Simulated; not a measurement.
The system is CoP.

```
Co P
1.0
     2.73911    0.00000    0.00000
     0.00000    2.73911    0.00000
     0.00000    0.00000    2.96042
Co P
1 1
Direct
  0.00000 0.00000 0.00000
  0.50000 0.50000 0.50000
```

The cell was built by a generator and needn't be a form met in nature.

Base run:

| Property | Result |
| --- | --- |
| Program | unnamed code |
| Functional | r2SCAN |
| Potentials or basis | built-in PAW |
| Cutoff | 500 eV |
| Density cutoff | 2000 eV |
| k mesh | 10 × 10 × 9 |
| Occupations | fermi-dirac, width 0.05 eV |
| Spin | collinear spin, ferromagnetic start |
| Starting moments | [2.0, 0.0] μB |
| Hubbard terms | Co d U = 3 eV |

Its results: band gap on the k mesh none (metal or under the smearing width); pressure 7.8 GPa; net moment 1.36 μB per cell; site moments Co +1.45; P +0.05 μB.

Question: After a change of settings the same cell gave: band gap on the k mesh none (metal or under the smearing width); pressure 10.1 GPa; net moment 1.36 μB per cell; site moments Co +1.47; P +0.04 μB. Which change was it?
A. hubbard terms from Co d U = 3 eV to none; hubbard projectors from ortho-atomic (the default) to none
B. functional from r2SCAN to PBE; cutoff from 500 eV to 420 eV; density cutoff from 2000 eV to 1680 eV; hubbard terms from Co d U = 3 eV to none; hubbard projectors from ortho-atomic (the default) to none
C. hubbard terms from Co d U = 3 eV to Co d U = 5 eV
D. hubbard terms from Co d U = 3 eV to Co d U = 4 eV

Answer: D.

Caveats: the magnetic or orbital state may not be the lowest; a cell with one magnetic atom can't hold antiferromagnetic order, which such compounds often take; the PAW data sets come from PBE, with cores solved anew for the run's functional, which leaves a small shift of forces and pressure; the U is typed as a test and isn't derived for this compound.

Not every run made on this cell is shown here.

Cost: 8 timed runs behind this (inputs of 2 atoms) took 6.2 s to 2.7 min of wall time each (median 22 s), on 1 to 2 threads of Arm Neoverse V1 or Intel Xeon at 2.3 GHz. Of these: PBE single point, 6.2 s on one thread. Launch command of the longest: `dft run input.yaml --threads 2 --pin off --max-ram 5632MiB --backend cpu --events-out ev --progress --plain --runs-dir out`. The hosts were shared with other jobs. The program was a development build.
